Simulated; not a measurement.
SiSiHF (chair-type functionalised monolayer) at its r2SCAN geometry, run at 4 levels of theory. Spin-unpolarised throughout. Whether this structure exists isn't addressed.

The LDA input:
```yaml
crystal:
  lattice:
    - [3.8933036702, 0.0, 0.0]
    - [-1.9466518351, 3.371699883, 0.0]
    - [0.0, 0.0, 31.0516]
  atoms:
    - { symbol: Si, position: [0.3333333333, 0.6666666667, 0.3335710813] }
    - { symbol: Si, position: [0.6666666667, 0.3333333333, 0.3106869028] }
    - { symbol: H, position: [0.3333333333, 0.6666666667, 0.381688729] }
    - { symbol: F, position: [0.6666666667, 0.3333333333, 0.2590176686] }
  periodic: [true, true, false]
kpoints:
  mp_grid: { grid: [12, 12, 1] }
  band_path:
    path: [[0.0, 0.0, 0.0], [0.5, 0.0, 0.0], [0.3333333333, 0.3333333333, 0.0]]
    npoints: 1
hamiltonian:
  xc: lda
scf:
  occupations: { method: fixed }
  n_extra_bands: 5
output:
  forces: true
  stress: true
  eigenvalues: true
```

Main results, then, where recorded, the levels near the gap in eV from the Fermi energy (columns number the bands from 0), one row a point of the path (Γ, M, K):
```
Crystal: 4 atoms, lattice volume = 407.616 Å³
Symmetry: 6 space group operations
Space group: P3m1 (ITA 156)
```
```
Basis set: ecut = 420 eV, 8023 PW (Γ)
k-points: 19 of 144 (time reversal used)
SCF converged after 8 iterations
Free energy (F): -2026.974777 eV
Fermi energy:    -5.896590 eV
--- Forces (eV/Å), atoms counted from 1 ---
  atom   1  Si      0.00000      0.00000    -0.34795
  atom   2  Si      0.00000      0.00000      0.02063
  atom   3  H       0.00000      0.00000      0.15971
  atom   4  F       0.00000      0.00000      0.16660
--- 2D stress c σ (N/m, compression-positive) ---
       -0.683790       0.000000       0.000000
        0.000000      -0.683790       0.000000
        0.000000       0.000000       0.000000
  P = ½ c Tr σ = -0.6838 N/m
```
```tsv
band_4	band_5	band_6	band_7	band_8	band_9	band_10
-5.063	-4.066	0.000	0.000	1.548	3.724	3.807
-5.206	-4.945	-2.874	-1.287	1.844	3.052	5.122
-5.267	-5.087	-2.944	-2.685	3.554	4.576	5.386
```

With LDA the gap is 1.55 eV and direct, at Γ.

**Question.** In the first input these blocks are replaced (the band path and keys that only write files left aside):
```yaml
hamiltonian:
  xc: r2scan
```
What comes out?

**Answer.**
```
Basis set: ecut = 500 eV, 10271 PW (Γ)
k-points: 19 of 144 (time reversal used)
SCF converged after 8 iterations
Free energy (F): -2104.469992 eV
Fermi energy:    -5.940240 eV
--- Forces (eV/Å), atoms counted from 1 ---
  atom   1  Si      0.00000      0.00000    -0.00011
  atom   2  Si      0.00000      0.00000    -0.00049
  atom   3  H       0.00000      0.00000    -0.00018
  atom   4  F       0.00000      0.00000      0.00074
--- 2D stress c σ (N/m, compression-positive) ---
        0.001687       0.000000       0.000000
        0.000000       0.001687       0.000000
        0.000000       0.000000       0.000000
  P = ½ c Tr σ = 0.0017 N/m
```
```tsv
band_4	band_5	band_6	band_7	band_8	band_9	band_10
-5.309	-4.286	0.000	0.000	1.895	4.131	4.131
-5.448	-5.163	-3.101	-1.368	2.198	3.629	5.697
-5.504	-5.301	-3.073	-2.911	4.125	5.216	5.883
```
With r2SCAN the gap is 1.90 eV and direct, at Γ. The mean stress is close to zero (0.00 N/m).

r2SCANh. Against the first input these blocks differ (the band path and keys that only write files left aside):
```yaml
kpoints:
  mp_grid: { grid: [6, 6, 1] }
hamiltonian:
  xc: r2scanh
```

```
Basis set: ecut = 500 eV, 10271 PW (Γ)
k-points: 7 of 36 (time reversal used)
Exchange kernel: α = 0.1000, full range, Wigner–Seitz truncation, v(0) = 20356.0205 eV·Å³, q-mesh 6×6×1
hybrid outer 1: dexx = +2.925e-4 eV, tail = 9.45e-8 eV
hybrid outer 2: dexx = +6.575e-10 eV, tail = 9.32e-10 eV, Δε = 1.89e-4 eV, ΔF = 1.40e-3 eV/Å
hybrid SCF converged: 2 outer / 10 inner (+5 warm-up)
Free energy (F): -2104.144226 eV
Fermi energy:    -6.257993 eV
--- Forces (eV/Å), atoms counted from 1 ---
  atom   1  Si      0.00000      0.00000      0.01028
  atom   2  Si      0.00000      0.00000    -0.14149
  atom   3  H       0.00000      0.00000    -0.03867
  atom   4  F       0.00000      0.00000      0.16988
--- 2D stress c σ (N/m, compression-positive) ---
       -0.088338       0.000000       0.000000
        0.000000      -0.088338       0.000000
        0.000000       0.000000       0.000000
  P = ½ c Tr σ = -0.0883 N/m
```
```tsv
band_4	band_5	band_6	band_7	band_8	band_9	band_10
-5.765	-4.489	0.000	0.000	2.435	4.715	4.715
-5.898	-5.467	-3.278	-1.429	2.714	4.193	6.307
-5.928	-5.572	-3.232	-3.078	4.722	5.766	6.509
```

r2SCANh gives a direct gap of 2.43 eV at Γ. The mean stress, -0.1 N/m, is small, and the program warns that its thresholds are loose for a hybrid's stress.

HSE06. Against the first input these blocks differ (the band path and keys that only write files left aside):
```yaml
kpoints:
  mp_grid: { grid: [6, 6, 1] }
hamiltonian:
  xc: hse06
```

```
Basis set: ecut = 420 eV, 8023 PW (Γ)
k-points: 7 of 36 (time reversal used)
Exchange kernel: α = 0.2500, screened, ω = 0.2079 Å⁻¹, Wigner–Seitz truncation, v(0) = 1046.7067 eV·Å³, q-mesh 6×6×1
hybrid outer 1: dexx = +6.205e-3 eV, tail = 8.14e-6 eV
hybrid outer 2: dexx = +1.280e-7 eV, tail = 6.59e-9 eV, Δε = 6.48e-4 eV, ΔF = 9.87e-3 eV/Å
hybrid outer 3: dexx = +9.904e-11 eV, tail = 5.16e-10 eV, Δε = 6.03e-5 eV, ΔF = 2.51e-4 eV/Å
hybrid SCF converged: 3 outer / 13 inner (+5 warm-up)
Free energy (F): -2097.246198 eV
Fermi energy:    -6.293796 eV
--- Forces (eV/Å), atoms counted from 1 ---
  atom   1  Si      0.00000      0.00000    -0.01123
  atom   2  Si      0.00000      0.00000    -0.08208
  atom   3  H       0.00000      0.00000      0.00985
  atom   4  F       0.00000      0.00000      0.08337
--- 2D stress c σ (N/m, compression-positive) ---
        0.131305       0.000000       0.000000
        0.000000       0.131305       0.000000
        0.000000       0.000000       0.000000
  P = ½ c Tr σ = 0.1313 N/m
```
```tsv
band_4	band_5	band_6	band_7	band_8	band_9	band_10
-6.103	-4.565	0.000	0.000	2.463	4.569	4.774
-6.232	-5.635	-3.339	-1.433	2.711	4.150	6.234
-6.234	-5.714	-3.264	-3.133	4.697	5.690	6.495
```

With HSE06 the gap is 2.46 eV and direct, at Γ. The mean stress, +0.1 N/m, is small, and the program warns that its thresholds are loose for a hybrid's stress.

The hybrids run on coarser meshes, which limits their stresses and small splittings of levels.

Totals of different functionals can't be compared.

The meshes of the hybrids are coarse, so their gaps aren't converged to the digits shown.

Run times: 7 timed runs behind this (inputs of 4 atoms) took 5.1 s to 1.8 min of wall time each (median 24 s), on 4 threads of Intel Xeon Platinum 8259CL (Skylake/Cascade Lake). Among them: LDA single point, 5.1 s; r2SCAN single point, 10 s; r2SCAN relaxation, 37 s; HSE06 single point, 1.8 min; r2SCANh single point, 1.8 min. Launch command: `dft run input.yaml --threads 4 --pin off --max-ram 5529MiB --backend cpu --events-out ev --progress --plain --runs-dir out`. The times give a sense of scale, and aren't a controlled comparison. The hosts were shared, and the program was a development build.
